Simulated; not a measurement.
Theory: DFT PBE, scalar-relativistic, plane waves, PAW. Settings: cutoff 420 eV, Γ-centred meshes spaced at most about 0.3 Å⁻¹, and about 0.25 Å⁻¹ or finer for metals (2π included), Gaussian smearing. No spin polarisation.

All energies are static (0 K, no zero-point motion).

Question: Which of these relaxed structures of TeSe3 is the lowest in energy?
A.

```xyz
4
Lattice="2.9239 -4.1432 0.0000 2.9239 4.1432 0.0000 0.0000 0.0000 4.1420" Properties=species:S:1:pos:R:3 pbc="T T T"
Te    0.0000    0.0000    2.0710
Se    2.9239    0.0000    2.0710
Se    2.9239   -2.0589    0.0000
Se    2.9239    2.0589    0.0000
```

B.

```xyz
4
Lattice="4.4648 0.0000 0.0000 0.0000 4.4648 0.0000 0.0000 0.0000 4.4648" Properties=species:S:1:pos:R:3 pbc="T T T"
Te    0.0000    0.0000    0.0000
Se    0.0000    2.2324    2.2324
Se    2.2324    0.0000    2.2324
Se    2.2324    2.2324    0.0000
```

C.

```xyz
4
Lattice="2.9514 0.0000 0.0000 0.0000 2.9514 0.0000 0.0000 0.0000 11.8714" Properties=species:S:1:pos:R:3 pbc="T T T"
Te    0.0000    0.0000    0.0000
Se    0.0000    0.0000    3.2613
Se    0.0000    0.0000    5.9357
Se    0.0000    0.0000    8.6102
```

D.

```xyz
4
Lattice="-1.9403 1.9403 8.5686 1.9403 -1.9403 8.5686 1.9403 1.9403 -8.5686" Properties=species:S:1:pos:R:3 pbc="T T T"
Te    0.0000    0.0000    0.0000
Se    0.0000    0.0000    8.5686
Se    1.9403    0.0000    4.2843
Se    0.0000    1.9403    4.2843
```

E.

```xyz
4
Lattice="0.0000 3.5422 3.5422 3.5422 0.0000 3.5422 3.5422 3.5422 0.0000" Properties=species:S:1:pos:R:3 pbc="T T T"
Te    0.0000    0.0000    0.0000
Se    3.5422    3.5422    3.5422
Se    1.7711    1.7711    1.7711
Se    5.3133    5.3133    5.3133
```

Answer: A. The next of these, C, lies 66 meV/atom higher. Forms: A Cmmm; C P4/mmm; D I4/mmm; E BiF3 (D0_3) type, Fm-3m; B Pm-3m. Counting Se atoms around Te (those within 1.25 times the shortest such distance or 1.15 times the sum of covalent radii; a plus sign parts nearer from farther groups; the shortest distance is added where it exceeds 1.18 times the sum of covalent radii): A has Te 6; C has Te 2 from 3.3 Å; D has Te 4; E has Te 8+6 from 3.1 Å; B has Te 12 from 3.2 Å. C holds Te–Te nets (shortest 2.95 Å) (bonds between like non-metal atoms; other contacts aren't counted). All come from invented guesses. Even the lowest of the cells shown lies +0.13 eV/atom against the elements.

Weakly bound directions are ill-defined at this level, which has no dispersion term (I4/mmm), and this can change margins and order among such cells. Spin–orbit coupling, which can matter for Te, is left out. Cells relaxed within their symmetry can be saddle points. Some structure types and database cells were kept out of the candidates from the start, so a known form may be missing.
